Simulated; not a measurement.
A decomposition energy, worked out: Sc3InB

Level of theory: DFT PBE, scalar-relativistic, plane waves, PAW. All cells share a 420 eV cutoff and Γ-centred k meshes spaced at most about 0.3 Å⁻¹ (about 0.25 or finer for metals, 2π included). Spin is collinear in cells that carry moments; the others ran without spin or lost their moments.

Formation energies are uncorrected and refer to the elements' standard structures at the same level.

All energies are static (0 K, no zero-point motion). The magnetic state reached may not be the lowest.

A trial structure of Sc3InB (reached from: Sc3InB type (Pm-3m) distorted into a subgroup, changed on relaxing; relaxed: space group Pm-3m (No. 221), a = 4.688 Å) has a formation energy of -0.406 eV/atom. At its composition the lowest mixture among the elements and 10 reference phases computed alike (others may be missing) consists of these:

```json
{"phase": "ScB2 (P6/mmm)", "source": "COD", "ΔE_f (eV/atom)": "-0.843"}
{"phase": "Sc3In (P6_3/mmc)", "source": "Materials Project", "ΔE_f (eV/atom)": "-0.302"}
{"phase": "Sc2In (P6_3/mmc)", "source": "Materials Project", "ΔE_f (eV/atom)": "-0.383"}
```

Question: Write the balanced decomposition and find its energy per atom, per formula unit and per mole of formula units.

Answer: Balancing Sc, In and B gives 2 Sc3InB → ScB2 + Sc3In + Sc2In. The left side holds 10 atoms, and the products take 3/10 (ScB2), 4/10 (Sc3In) and 3/10 (Sc2In) of them. The mixture therefore lies at 3/10 × (-0.843) + 4/10 × (-0.302) + 3/10 × (-0.383) = -0.489 eV/atom. The reaction energy is -0.489 − (-0.406) = -0.083 eV/atom. Times 5 atoms that is -0.415 eV per Sc3InB, and times 96.485 it is -40 kJ per mole of Sc3InB. Decomposition is downhill, so the trial structure is unstable against this mixture.
